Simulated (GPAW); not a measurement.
B:

```
CELL_PARAMETERS angstrom
2.34611 0.00000 0.00000
0.00000 2.34611 0.00000
0.00000 0.00000 1.58579
ATOMIC_POSITIONS crystal
B 0.50000 0.50000 0.50000
```

The cell was built by a generator and needn't be a form met in nature.

```yaml
Program: GPAW 26.7.0
Task: relaxation of cell and atoms
Functional: revPBE
Dispersion: D3(BJ)
Potentials_or_basis: the program's PAW data sets (release 1.2.1) made for this functional
Cutoff: 800 eV
Basis: pw
k_mesh: 11 × 11 × 16
Occupations: fermi-dirac, width 0.05 eV
Spin: no spin polarisation
```

At the start: pressure 8.5 GPa; volume 8.73 Å³/atom.

Problem. Where does the relaxation end?

Solution. Over 7 steps the energy falls by 51.2 meV/atom and the volume is 9.62 Å³/atom (+10.2 %); space group P4/mmm (No. 123, to 0.05 Å).

The path:
```
step  energy change (eV)  largest force (eV/Å)  pressure (GPa)  volume (Å³)
   1              0.0000                0.0000            8.46         8.73
   2             -0.0132                0.0000            8.90         8.90
   3              0.0481                0.0000          -14.29        11.30
   4             -0.0476                0.0000           -2.71         9.83
   5             -0.0383                0.0000            6.18         9.25
   6             -0.0512                0.0000           -0.05         9.63
   7             -0.0512                0.0000            0.03         9.62
```

Final structure:
```
CELL_PARAMETERS angstrom
2.46088 0.00000 0.00000
0.00000 2.46088 0.00000
0.00000 0.00000 1.58790
ATOMIC_POSITIONS crystal
B 0.50000 0.50000 0.50000
```

Caveat: the real-space grid changes only in steps as the cell moves; pairwise dispersion overbinds metals, which lowers pressure and volume.

Time and hardware: the revPBE+D3(BJ) cell relaxation behind this took 81 s of wall time on one thread of Arm Neoverse V1. The host was shared with other jobs.
